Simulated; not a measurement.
Method: DFT PBE, scalar-relativistic, plane waves, PAW. All cells share a 420 eV cutoff and Γ-centred k meshes spaced about 0.3 Å⁻¹ or finer (0.25 for metals, 2π included). No spin polarisation in the final relaxations.

These are static total energies at zero pressure. All come from trial cells, and lower structures may exist.

Task: Order these relaxed structures of W5C by energy, lowest first, with the energy over the lowest of them.
1. Space group I4/mmm (No. 139), tetragonal, a = 3.142 Å, c = 17.658 Å. Around W on a site of symmetry 4mm lie 1 C at 2.06 Å, 4 W at 2.69 Å and 9 W at 3.03–3.18 Å; W on a site of symmetry 4/mmm is surrounded by 4 C at 2.22 Å and 12 W at 3.03–3.14 Å; W on a second site of symmetry 4mm is surrounded by 8 W at 2.69–2.77 Å and 5 W at 3.14–3.18 Å; C has 2 W at 2.06 Å and 4 W at 2.22 Å.
2. Space group P-3m1 (No. 164), trigonal, a = 3.013 Å, c = 11.165 Å. W on a site of symmetry 3m has 3 C at 2.13 Å, 3 W at 2.84 Å and 9 W at 3.01 Å; around W on a site of symmetry -3m lie 6 W at 2.74 Å and 6 W at 3.01 Å; around W on a second site of symmetry 3m lie 6 W at 2.74–2.84 Å and 6 W at 3.01 Å; C has 6 W at 2.13 Å.
3. Space group I4/m (No. 87), tetragonal, a = 6.412 Å, c = 4.237 Å. W on a site of symmetry 4/m is surrounded by 2 C at 2.12 Å, 4 W at 2.77 Å and 8 W at 2.98 Å; W on a site of symmetry m is surrounded by 1 C at 2.10 Å and 12 W at 2.77–2.98 Å; C is surrounded by 6 W at 2.10–2.12 Å.
4. Space group P-6m2 (No. 187), hexagonal, a = 2.835 Å, c = 12.583 Å. Around W on a site of symmetry 3m lie 3 C at 2.17 Å and 10 W at 2.84–2.94 Å; W on a second site of symmetry 3m has 12 W at 2.84–2.94 Å; around W on a site of symmetry -6m2 lie 12 W at 2.84–2.93 Å; C has 6 W at 2.17 Å.

Result: 1 (0 meV/atom), 3 (34 meV/atom), 2 (85 meV/atom), 4 (141 meV/atom). Forms: 1 I4/mmm; 3 I4/m; 2 P-3m1; 4 P-6m2. Counting W atoms around C (those within 1.25 times the shortest such distance or 1.15 times the sum of covalent radii): cell 1 has C 6; cell 3 has C 6; cell 2 has C 6; cell 4 has C 6. Even the lowest lies +0.16 eV/atom against the elements.

These runs have no spin–orbit coupling, which can matter for W. Cells relaxed within their symmetry can be saddle points. Some types were kept out of the candidates beforehand, so the set may lack a known form.

Time and hardware: 8 of the runs behind this (PBE cell relaxation; inputs of 6 atoms) needed 31 s to 4.3 min of wall time each (median 84 s), on one thread of Arm Neoverse V2. Launch command: `dft run input.yaml --threads 1 --pin off --max-ram 2560MiB --backend cpu --events-out ev --progress --plain --runs-dir out`. The hosts were shared, so the times are rough. The program was a development build.
